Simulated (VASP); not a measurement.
LaS:

```
La S
1.0
     0.00000    2.92500    2.92500
     2.92500    0.00000    2.92500
     2.92500    2.92500    0.00000
La S
1 1
Direct
  0.00000 0.00000 0.00000
  0.50000 0.50000 0.50000
```

The cell was built by a generator and needn't be a form met in nature.

| Property | Result |
| --- | --- |
| Program | VASP 6.6.1 |
| Task | relaxation of cell and atoms |
| Functional | PBEsol |
| Potentials or basis | VASP PAW PBE potentials, release 64 (La, S) |
| Cutoff | 600 eV |
| k mesh | 20 × 20 × 20 |
| Occupations | fermi-dirac, width 0.05 eV |
| Spin | no spin polarisation |

At the start: pressure -2.0 GPa; volume 25.03 Å³/atom.

**Question.** How do energy, volume and symmetry change on relaxing?

**Answer.** Over 6 steps the energy falls by 3.7 meV/atom and the volume is 24.45 Å³/atom (-2.3 %); space group Fm-3m (No. 225, to 0.05 Å).

The path:
| step | energy change (eV) | largest force (eV/Å) | pressure (GPa) | volume (Å³) |
| --- | --- | --- | --- | --- |
| 1 | 0.0000 | 0.0000 | -2.01 | 50.05 |
| 2 | -0.0006 | 0.0000 | 2.13 | 47.82 |
| 3 | -0.0075 | 0.0000 | -0.04 | 48.88 |
| 4 | -0.0075 | 0.0000 | 0.05 | 48.86 |
| 5 | -0.0075 | 0.0000 | -0.08 | 48.91 |
| 6 | -0.0075 | 0.0000 | 0.00 | 48.89 |

Final structure:
```
La S
1.0
     0.00000    2.90222    2.90222
     2.90222    0.00000    2.90222
     2.90222    2.90222    0.00000
La S
1 1
Direct
  0.00000 0.00000 0.00000
  0.50000 0.50000 0.50000
```

Caveat: the PAW data sets were made with another functional, which shifts forces and pressure a little.

Run time: the PBEsol cell relaxation behind this (2 atoms in its input) took 20 min on one MPI rank of Intel Xeon Platinum 8559C (Emerald Rapids). The command was `mpirun -np 1 vasp_std > vasp.out`. The host was shared with other jobs.
